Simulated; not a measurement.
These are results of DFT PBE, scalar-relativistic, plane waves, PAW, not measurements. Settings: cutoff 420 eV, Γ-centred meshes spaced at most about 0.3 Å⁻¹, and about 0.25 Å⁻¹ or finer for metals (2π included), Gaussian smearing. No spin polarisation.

Each guess is relaxed in cell and atoms at zero pressure, on a coarse mesh first where it starts far from rest and then on a converged one. The steps can't lower the symmetry of the start, but it can rise. Energies are static (0 K, no zero-point motion).

Two unrelaxed guesses for Zn₂GeO₃:

A.

```
Zn Ge O
1.0
     4.87622    0.00000    0.00000
    -2.43811    4.22293    0.00000
     0.00000    0.00000    3.48770
Zn Ge O
2 1 3
Direct
  0.33333 0.66667 0.00000
  0.66667 0.33333 0.00000
  0.00000 0.00000 0.00000
  0.50000 0.00000 0.50000
  0.00000 0.50000 0.50000
  0.50000 0.50000 0.50000
```

B.

```
Zn Ge O
1.0
     2.39281    1.38149    3.93540
    -2.39281    1.38149    3.93540
     0.00000   -2.76297    3.93540
Zn Ge O
2 1 3
Direct
  0.62237 0.62237 0.62237
  0.37763 0.37763 0.37763
  0.00000 0.00000 0.00000
  0.50000 0.00000 0.00000
  0.00000 0.50000 0.00000
  0.00000 0.00000 0.50000
```

Task: Which guess leads to the lower structure, and by how much?

Result: B ends lower, by 213 meV/atom. A: P6/mmm at 12.0 Å³/atom → P6/mmm at 11.9 Å³/atom; B: R-3m at 13.0 Å³/atom → R-3m at 11.6 Å³/atom. Counting O atoms around Ge and Zn (those within 1.25 times the shortest such distance or 1.15 times the sum of covalent radii; the shortest distance is added where it is long for a bond), the end of A has Zn 6, Ge 12 from 3.1 Å and the end of B has Zn 3, Ge 6. End of A. Conventional cell: a = 5.487 Å, c = 2.742 Å. Zn has 6 O at 2.09 Å; around Ge lie 2 Ge at 2.74 Å and 12 O at 3.07 Å; around O lie 4 Zn at 2.09 Å, 6 O at 2.74 Å and 4 Ge at 3.07 Å. End of B. Conventional cell: a = 5.614 Å, c = 7.629 Å. Zn is surrounded by 3 O at 2.14 Å and 1 Zn at 2.29 Å; around Ge lie 6 O at 2.06 Å; O has 2 Ge at 2.06 Å and 2 Zn at 2.14 Å.

Ends held by symmetry can be saddle points. Neither end is the lowest form computed: that has space group P-4m2 (No. 115) and lies 114 meV/atom below the better end. Some types were kept out of the candidates beforehand, so the set may lack a known form.
